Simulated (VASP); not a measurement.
# CHCl₂F: self-consistent run

CHCl₂F, molecule in box, 5 atoms in the cell. RPBE; PAW potentials F, C, Cl, H (PBE set).

What the run is for: forces.

## Input

INCAR:
```
GGA = RP
ISMEAR = 0
SIGMA = 0.03
LWAVE = False
LCHARG = False
ISIF = 0
PREC = Accurate
LASPH = True
LREAL = False
ALGO = Normal
EDIFF = 1E-6
NELM = 120
GGA_COMPAT = False
ENCUT = 720
EFERMI = MIDGAP
NELMDL = -8
ADDGRID = False
```

KPOINTS:
```
k-points
0
Gamma
  1 1 1
```

POSCAR:
```
HCCl2F
1.0
   12.0000000000      0.0000000000      0.0000000000
    0.0000000000     11.0000000000      0.0000000000
    0.0000000000      0.0000000000     12.0000000000
F C Cl H
1 1 2 1
Direct
    0.4377208300      0.5039727300      0.6027291700
    0.4874708300      0.5009636400      0.5027541700
    0.6085958300      0.4113090900      0.5107708300
    0.3935708300      0.4441818200      0.4029375000
    0.5114875000      0.5925090900      0.4816541600
```

Commands:
```
cat potpaw_PBE.64/F/POTCAR potpaw_PBE.64/C/POTCAR potpaw_PBE.64/Cl/POTCAR potpaw_PBE.64/H/POTCAR > POTCAR
mpirun -np 1 vasp_gam > vasp.out
```

## Result

- Gap on the mesh (eV): 6.134
- Fermi level (eV): -4.311

Levels at the zone centre (eV from the valence top there):

| 1 | 2 | 3 |
|---|---|---|
| -0.330 | 0.000 | 6.134 |

The largest force is 1.648 eV/A.

VASP 6.6.1 took 157 s on 1 core (Intel Xeon Platinum 8488C (Sapphire Rapids)), a shared host.
